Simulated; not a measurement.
Theory: DFT PBE, scalar-relativistic, plane waves, PAW. Settings: cutoff 420 eV, Γ-centred meshes spaced at most about 0.3 Å⁻¹, and about 0.25 Å⁻¹ or finer for metals (2π included), Gaussian smearing. Cells run with spin keep no moment; the others have no spin polarisation.

Each guess is relaxed in cell and atoms at zero pressure, on a coarse mesh first where it starts far from rest and then on a converged one. The steps can't lower the symmetry of the start, but it can rise. Energies are static (0 K, no zero-point motion).

Two unrelaxed guesses for Ru2Pt:

A.

```cif
data_structure
_symmetry_space_group_name_H-M 'I4/mmm'
_symmetry_Int_Tables_number 139
_cell_length_a 3.8103
_cell_length_b 3.8103
_cell_length_c 4.7777
_cell_angle_alpha 90.000
_cell_angle_beta 90.000
_cell_angle_gamma 90.000
_cell_volume 69.36
loop_
_atom_site_label
_atom_site_type_symbol
_atom_site_symmetry_multiplicity
_atom_site_Wyckoff_symbol
_atom_site_fract_x
_atom_site_fract_y
_atom_site_fract_z
_atom_site_occupancy
Ru1 Ru 4 d 0.00000 0.50000 0.25000 1
Pt1 Pt 2 a 0.00000 0.00000 0.00000 1
```

B.

```cif
data_structure
_symmetry_space_group_name_H-M 'P4/mmm'
_symmetry_Int_Tables_number 123
_cell_length_a 3.9085
_cell_length_b 3.9085
_cell_length_c 2.5747
_cell_angle_alpha 90.000
_cell_angle_beta 90.000
_cell_angle_gamma 90.000
_cell_volume 39.33
loop_
_atom_site_label
_atom_site_type_symbol
_atom_site_symmetry_multiplicity
_atom_site_Wyckoff_symbol
_atom_site_fract_x
_atom_site_fract_y
_atom_site_fract_z
_atom_site_occupancy
Ru1 Ru 2 e 0.00000 0.50000 0.50000 1
Pt1 Pt 1 a 0.00000 0.00000 0.00000 1
```

Task: Where do they end, and which end is lower?

Result: A ends lower, by 152 meV/atom. A: I4/mmm at 11.6 Å³/atom → I4/mmm at 17.3 Å³/atom; B: P4/mmm at 13.1 Å³/atom → P4/mmm at 17.9 Å³/atom. Counting all near atoms (those within 1.25 times the shortest distance at each site; a plus sign parts nearer from farther groups), the end of A has Ru 6+4, Pt 8 and the end of B has Ru 6+4, Pt 10. End of A. Conventional cell: a = 4.365 Å, c = 5.449 Å. Around Ru lie 4 Pt at 2.57 Å, 2 Ru at 2.72 Å and 4 Ru at 3.09 Å; Pt is surrounded by 8 Ru at 2.57 Å. End of B. Conventional cell: a = 4.500 Å, c = 2.650 Å. Around Ru lie 4 Pt at 2.61 Å, 2 Ru at 2.65 Å and 4 Ru at 3.18 Å; Pt has 8 Ru at 2.61 Å and 2 Pt at 2.65 Å.

Ends held by symmetry can be saddle points. Neither end is the lowest form computed: that has Ru and Pt ordered on fcc sites, space group I4/mmm (No. 139) and lies 0.86 eV/atom below the better end. Even the lowest of the cells shown lies +0.85 eV/atom against the elements. Spin–orbit coupling, which can matter for Pt, is left out. Some candidate types were left out of the draw beforehand, so a known form may be missing.
